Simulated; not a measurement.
Two states of YbFe₂

```xyz
6
Lattice="0.0086 3.6343 3.6421 3.6518 0.0148 3.6359 3.6501 3.6263 0.0165" Properties=species:S:1:pos:R:3 pbc="T T T"
Fe    4.5371    4.5104    4.6366
Fe    4.5713    2.6946    2.7653
Fe    2.8219    2.7345    4.6632
Fe    2.7387    4.5556    2.7053
Yb    3.7247    3.7002    7.2324
Yb    1.8772    1.8322    1.9457
```

Method: PBE, with U_eff = 6.12 eV on Fe d, U_eff = 5.32 eV on Yb f (atomic projectors); PAW, plane waves to 420 eV, 4×4×4 (shifted by 0.5, 0.5, 0.5 steps) mesh, fermi-dirac occupations (width 0.148 eV), atoms fixed.

State A: Fe1 up, Fe2 down, Fe3 up, Fe4 down (collinear spin). State B: Fe1 up, Fe2 up, Fe3 up, Fe4 up (collinear spin).

Task: Compare the two self-consistent states.

Result: State A is lower by 54.7 meV an atom at zero smearing; in free energy at this smearing B lies +51.7 meV an atom from A.

| state | free energy (meV/atom) | largest moment in a small sphere (μB) | net moment (μB/cell) | gap on mesh (eV) | pressure (GPa) | largest force (eV/Å) |
| --- | --- | --- | --- | --- | --- | --- |
| A | 0.0 | 2.76 | 0.05 | metal | 27.9 | 1.20 |
| B | 51.7 | 2.72 | 11.36 | metal | 27.6 | 1.28 |

Origin: a strained cell with displaced atoms, so it need not be a known compound. Caveats: the k mesh is coarse if the cell is a metal; atoms or cell far from equilibrium.

Of two timed runs behind this (inputs of 6 atoms), the shorter took 2.3 min of wall time and the longer 2.6 min, on one thread (processor not recorded). The program was a development build.
